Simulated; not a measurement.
A 12-atom cell of Ba3MgF8 built on the fluorite structure, 12 atoms and 96 valence electrons in a cell of about 208 Å³, was run 10 times, each time on 1 × NVIDIA H100 80GB HBM3 with 2 threads of AMD EPYC 7R13 Processor (Zen 3), with other jobs on the host. The times are single readings and vary with the host's load.

```
                   run  k mesh  irreducible k  cutoff (eV)  plane waves  bands  SCF iterations  wall time  peak host memory (GiB)
       relaxation, PBE   4×4×6             28          420         4161     60              90       41 s                     1.2
    relaxation, r2SCAN   4×4×6             28          500         5273     60              42          ?                       ?
            bands, PBE   4×4×6             28          420         4057     55               7       19 s                     1.2
  single point, r2SCAN   4×4×6             28          500         5273     55               8       18 s                     1.4
   single point, HSE06   2×2×4              9          420         4057     55              15          ?                       ?
 single point, PBE+SOC   4×4×6             28          420         4057    110              12          ?                       ?
field response, r2SCAN   4×4×6             52          500         5273     60              11          ?                       ?
    relaxation, PBEsol   4×4×6             28          420         3969     60              59          ?                       ?
     Γ phonons, PBEsol   4×4×4             36          420         3969     60              15       88 s                     3.4
    single point, PBE0   2×2×4              9          420         4057     55              14       55 s                     2.3
```

Question: Estimate the missing times and memories.

Answer:

| run | wall time | peak host memory (GiB) |
| --- | --- | --- |
| relaxation, PBEsol | 35 s | 1.2 |
| single point, HSE06 | 71 s | 2.3 |
| field response, r2SCAN | 71 s | 4.3 |
| single point, PBE+SOC | 21 s | 1.7 |
| relaxation, r2SCAN | 29 s | 1.2 |

Only the levels marked +SOC include spin-orbit coupling.
